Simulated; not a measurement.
**What DFT gives for SrSnAu**

```yaml
crystal:
  lattice:
    - [2.31550, 4.01663, 0.01028]
    - [-2.31210, 4.01467, 0.00421]
    - [0.01098, 0.01514, 8.56173]
  atoms:
    - { symbol: Sr, position: [0.31642, 0.35348, 0.24025] }
    - { symbol: Sr, position: [0.62431, 0.69544, 0.75785] }
    - { symbol: Au, position: [0.00252, 0.98930, 0.99909] }
    - { symbol: Au, position: [0.01254, 0.00425, 0.49870] }
    - { symbol: Sn, position: [0.35008, 0.31704, 0.75146] }
    - { symbol: Sn, position: [0.67882, 0.66742, 0.25020] }
```

Single point with r2SCAN, no spin polarisation. Cutoff 500 eV, PAW datasets, 5×5×2 (shifted by 0.5, 0, 0.5 steps) k mesh, fermi-dirac filling (width 0.1 eV).

Problem. Is the cell too large or too small?

Solution. The pressure is 11.3 GPa (compression positive), so with the atoms held at these fractions the cell would first expand; the forces are large, so a full relaxation may end otherwise. The principal stresses -10.5, 19.2, 25.1 GPa differ, so its shape would change too.

Problem. Which atom feels the largest force, and which way?

Solution. The largest is on Sr2: 3.22 eV/Å, components (3.22, -0.01, 0.11). It makes 146° with the line to a nearest neighbour, Sn5 at 2.50 Å, pointing away from it.

Problem. Describe some of the short contacts.

Solution. Sr–Sn at 2.50 Å: least valence density 0.42 e/Å³ and ELF 0.21 there. Au–Sr at 3.23 Å: least valence density 0.12 e/Å³ and ELF 0.07 there. Au–Sn at 3.36 Å: least valence density 0.17 e/Å³ and ELF 0.36 there. These are pseudo-fields; inside the PAW spheres they differ from the all-electron ones.

Problem. What happens at the Fermi level?

Solution. It is a metal, with about 3.6 states/eV a cell as the mean within 0.25 eV of the Fermi level, mostly Sn p (69 %).

Origin: a known structure type with other elements, at an estimated volume, so it need not be a known compound. Caveats: the k mesh is coarse if the cell is a metal; atoms or cell far from equilibrium.

The run behind this (6 atoms in its input) needed 53 s of wall time on one thread (processor not recorded). The program was a development build.
